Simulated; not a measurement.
Input

```yaml
crystal:
  lattice:
    - [0.0, 2.6895877674, 2.6895877674]
    - [2.6895877674, 0.0, 2.6895877674]
    - [2.6895877674, 2.6895877674, 0.0]
  atoms:
    - { symbol: Yb, position: [0.0, 0.0, 0.0] }
hamiltonian:
  xc: rpbe
  pseudopotentials:
    kind: paw
    paw:
      Yb: "pseudopotentials/Yb.paw"
basis:
  ecutwfc: 420
  fft_grid_basis: typed
kpoints:
  mp_grid: { grid: [17, 17, 17], shift: [0, 0, 0] }
magnetization:
  spin_polarized: false
scf:
  occupations: { method: fermi_dirac, width: 0.1 }
output:
  stress: true
```

Terminal output

```
Engine: dft, x86_64-unknown-linux-gnu
Pseudopotentials: kind: paw
Pseudopotential: Yb, paw, valence charge 24, recommended cutoff 420 eV (normal) 
Functional definition: RPBE
  parameter kappa = 0.804
  parameter beta = 0.06672455060314922
  exchange = rpbe_x(kappa = kappa, mu = beta*pi^2/3)
  correlation = pbe_c(beta = beta)
Crystal: 1 atoms, lattice volume = 38.912 Å³
Basis set: ecut = 420 eV, 749 PW (Γ)
Bands: 16, of which v1, the nominal top of the filled ones, is band 12 counted from 1 (11 counted from 0)
Symmetry: 48 space group operations
Space group: Fm-3m (ITA 225), of the structure as read, at distance tolerance 3.4e-5 Å
k-points: 165 of 4913
Non-local potential: Yb, projectors of the file, l = 0: 3, l = 1: 2, l = 2: 2, l = 3: 3
PAW form: soft (Blöchl's): semilocal exchange-correlation on the pseudo side does not see the compensation charge
PAW frozen core: Yb, regenerated for the run's functional, and the local potential with it (the file was generated under x = pbe(κ = 0.804, μ = 0.2195149727645171), c = pbe(β = 0.06672455060314922))
PAW one-centre angular grid: Yb, 590 points (default); XC on 64 Gauss nodes
Initial density: superposition of atomic densities (neutral atoms: chi_scale 0, normalization atom), corrected by the library's trained network
Initial wavefunctions: pseudopotential atomic-orbital guess
Functional: x = rpbe, c = pbe(β = 0.06672455060314922)
SCF iter   1: F=—  HF=-13807.244777 eV  |F-HF|=—  |Δ(HF+E_count)|=         —  Δρ=7.45e-3  dr2=1.80e-2  ethr=1.77e-3  ⟨swp⟩=5.5  Hψ=12927  notcnv=0
SCF iter   2: F=—  HF=-13807.233664 eV  |F-HF|=—  |Δ(HF+E_count)|=   1.11e-2  Δρ=3.39e-3  dr2=3.68e-3  ethr=7.52e-5  ⟨swp⟩=2.0  Hψ=5869  notcnv=0
SCF iter   3: F=—  HF=-13807.232066 eV  |F-HF|=—  |Δ(HF+E_count)|=   1.60e-3  Δρ=1.88e-3  dr2=1.18e-3  ethr=1.53e-5  ⟨swp⟩=1.0  Hψ=2651  notcnv=0
SCF iter   4: F=—  HF=-13807.231674 eV  |F-HF|=—  |Δ(HF+E_count)|=   3.92e-4  Δρ=2.72e-4  dr2=1.58e-5  ethr=4.91e-6  ⟨swp⟩=2.2  Hψ=3936  notcnv=0
SCF iter   5: F=—  HF=-13807.231698 eV  |F-HF|=—  |Δ(HF+E_count)|=   2.39e-5  Δρ=8.81e-5  dr2=4.72e-6  ethr=6.60e-8  ⟨swp⟩=2.1  Hψ=4726  notcnv=0
SCF iter   6: F=—  HF=-13807.231697 eV  |F-HF|=—  |Δ(HF+E_count)|=   6.24e-7  Δρ=5.24e-5  dr2=1.61e-6  ethr=1.97e-8  ⟨swp⟩=2.6  Hψ=5092  notcnv=0
SCF iter   7: F=—  HF=-13807.231697 eV  |F-HF|=—  |Δ(HF+E_count)|=   1.34e-7  Δρ=9.53e-6  dr2=3.52e-8  ethr=4.17e-10  ⟨swp⟩=4.9  Hψ=12818  notcnv=0
SCF iter   8: F=-13807.231697 eV  HF=-13807.231697 eV  |F-HF|=1.15e-8  |Δ(HF+E_count)|=   7.34e-8  Δρ=6.44e-6  dr2=1.21e-8  ethr=1.47e-10  ⟨swp⟩=5.0  Hψ=10508  notcnv=0
SCF 1 converged in 8 iterations: F = -13807.231697 eV  dr2 = 1.21e-8
SCF converged after 8 iterations
Free energy (F): -13807.231697 eV
Harris-Foulkes:  -13807.231697 eV  (|F-HF|=1.15e-8)
Internal energy: -13807.141747 eV  (E = F + TS)
E sigma→0 (E₀):  -13807.186722 eV
Entropy (-TS):   -0.089950 eV (-89.950 meV/atom)
Fermi energy:    9.849437 eV
--- Per-component energies (eV) ---
  E_band       = -23.130985
  E_kinetic    = 352.248012
  E_local      = -6451.381044  (includes V_loc(G=0)·N_el)
  E_nonlocal   = 550.994403
  E_hartree    = 2805.567128
  E_xc         = -162.701753
  E_vxc        = -201.911918  (∫ρ·V_xc dr)
  E_paw        = -7367.003848  (= ΣΔE_a)
  E_vpaw       = 115.795881  (= ΣTr[D̂ρ^β])
  E_aug_tail   = 0.000003  (compensation charges beyond the density's cutoff)
  E_ewald      = -3534.718610
  E_core_change = -0.146039  (= ΣΔE_core)
  E_smearing   = -0.089950  (= −TS)
  E_closure    = 0.000000  (closes the sum)
  Σ components = -13807.231697   (vs F -13807.231697, Δ=0.00e0)
--- Stress (GPa, compression-positive) ---
        0.027086       0.000000       0.000000
       -0.000000       0.027086       0.000000
       -0.000000       0.000000       0.027086
  P = ⅓ Tr σ = 0.0271 GPa (0.271 kbar)
```

Time and hardware: a run of the RPBE equation of state behind this took 2.4 s on 4 threads (processor not recorded). The program was a development build.
